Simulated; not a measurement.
**Forms of PrPb5: one energy to predict**

Level of theory: DFT PBE, scalar-relativistic, plane waves, PAW, and for the lanthanide a 4f-in-core norm-conserving potential. All cells share a 660 eV cutoff and Γ-centred k meshes spaced at most about 0.3 Å⁻¹ (about 0.25 or finer for metals, 2π included). No spin polarisation.

All energies are static (0 K, no zero-point motion). Rows are sorted by volume; energies count from the lowest form computed. Coordination counts all near atoms (those within 1.25 times the shortest distance at each site; a plus sign parts nearer from farther groups; a slash parts the counts of unlike sites).

| row | form | source | atoms | coordination | V (Å³/atom) | gap on mesh (eV) | ΔE (meV/atom) |
| --- | --- | --- | --- | --- | --- | --- | --- |
| 1 | P-62m | invented | 6 | Pr 12, Pb 12 | 31.4 | 0 | 39 |
| 2 | P6/mmm | invented | 6 | Pr 14, Pb 11/14 | 31.5 | 0 | 0 |
| 3 | F-43m | invented | 6 | Pr 16, Pb 6+6/16 | 32.8 | 0 | 112 |
| 4 | R-3m | invented | 6 | Pr 6+6, Pb 6+6/16 | 33.0 | 0 | 58 |
| 5 | CaCu5 type, P6/mmm | invented | 6 | Pr 6+12, Pb 8/12 | 34.5 | 0 | 188 |
| 6 | R-3m | invented | 6 | Pr 8, Pb 4+3/8 | 38.3 | 0 | ? |

The cell of row 6:

```cif
data_structure
_symmetry_space_group_name_H-M 'R-3m:H'
_symmetry_Int_Tables_number 166
_cell_length_a 6.6407
_cell_length_b 6.6407
_cell_length_c 18.0704
_cell_angle_alpha 90.000
_cell_angle_beta 90.000
_cell_angle_gamma 120.000
_cell_volume 690.12
loop_
_atom_site_label
_atom_site_type_symbol
_atom_site_symmetry_multiplicity
_atom_site_Wyckoff_symbol
_atom_site_fract_x
_atom_site_fract_y
_atom_site_fract_z
_atom_site_occupancy
Pr1 Pr 3 b 0.33333 0.66667 0.16667 1
Pb1 Pb 9 d 0.83333 0.66667 0.16667 1
Pb2 Pb 6 c 0.00000 0.00000 0.31681 1
```

Q: Estimate the missing energy, and say where the row ranks.

A: 230 meV/atom, which puts it above row 5, the highest in the table. Counting all near atoms, row 6 has Pr 8, Pb 4+3/8 and the lowest form (row 2) has Pr 14, Pb 11/14.

An observed structure of this formula, if there is one, may be missing.

These runs have no spin–orbit coupling, which can matter for Pb. Cells relaxed within their symmetry can be saddle points. Some types were kept out of the candidates beforehand, so the set may lack a known form.

The lanthanide is trivalent by construction, without f bands, f moments or other valences.
